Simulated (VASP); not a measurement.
Wanted: the native input for a VASP 6.6.1 run.

- Task: relaxation of cell and atoms
- Functional: PBE
- Potentials or basis: VASP PAW PBE potentials, release 64 (In_d, Ga_d, As)
- Cutoff: 520 eV
- k mesh: 4 × 4 × 1
- Occupations: gaussian, width 0.15 eV
- Spin: no spin polarisation
- Further INCAR settings: PREC = Normal; LREAL = Auto; ALGO = Fast; EDIFF = 0.0001; IBRION = 2; EDIFFG = -0.08; NSW = 24; ISIF = 3

The structure of In2GaAs3 lies in POSCAR:

```
In2GaAs3
1.0
    4.1900000000      0.0000000000      0.0000000000
   -2.0950000000      3.6286464400      0.0000000000
    0.0000000000      0.0000000000     20.5200000000
In Ga As
4 2 6
Direct
    0.6666666700      0.3333333300      0.1667000000
    0.3333333300      0.6666666700      0.3333000000
    0.3333333300      0.6666666700      0.6667000000
    0.6666666700      0.3333333300      0.8333000000
    0.6666666700      0.3333333300      0.5000000000
    0.3333333300      0.6666666700      0.0000000000
    0.6666666700      0.3333333300      0.6250000000
    0.6666666700      0.3333333300      0.2917000000
    0.3333333300      0.6666666700      0.4583000000
    0.3333333300      0.6666666700      0.1250000000
    0.3333333300      0.6666666700      0.7917000000
    0.6666666700      0.3333333300      0.9583000000
```

The cell was built by a generator and needn't be a form met in nature.

The input as run:

INCAR

```
PREC = Normal
ENCUT = 520
EDIFF = 1E-4
ISMEAR = 0
SIGMA = 0.15
LREAL = Auto
LASPH = True
NELM = 60
ALGO = Fast
ISIF = 3
LWAVE = False
LCHARG = False
GGA = PE
IBRION = 2
NSW = 24
EDIFFG = -0.08
```

KPOINTS

```
regular mesh
0
Gamma
  4 4 1
```

Potentials or basis: VASP PAW PBE potentials, release 64 (In_d, Ga_d, As).

Command:

```sh
$ cat potpaw_PBE.64/In_d/POTCAR potpaw_PBE.64/Ga_d/POTCAR potpaw_PBE.64/As/POTCAR > POTCAR
$ mpirun -np 1 vasp_std > vasp.out
```

Results of the run:

* Relaxed volume: 27.86 Å³/atom
* Relaxed cell: a = 4.282 Å, b = 4.282 Å, c = 21.050 Å, α = 90.00°, β = 90.00°, γ = 120.00°
* Space group after relaxing (to 0.05 Å): P6_3mc (No. 186)
* Energy gained by relaxing: 48.8 meV/atom
* Ionic steps: 16
* Pressure after relaxing: 0.0 GPa
* Largest force after relaxing: 0.037 eV/Å
* Band gap on the k mesh: none (metal or under the smearing width)

Caveat: the k mesh is coarse (spacing up to 0.43 Å⁻¹), so the values aren't converged; the relaxation stopped at a loose force limit of 0.08 eV/Å, so its end isn't a converged minimum.

It took 7.5 min on 1 thread of Intel(R) Xeon(R) Platinum 8488C (Sapphire Rapids), on a shared host, peak memory 0.29 GiB.
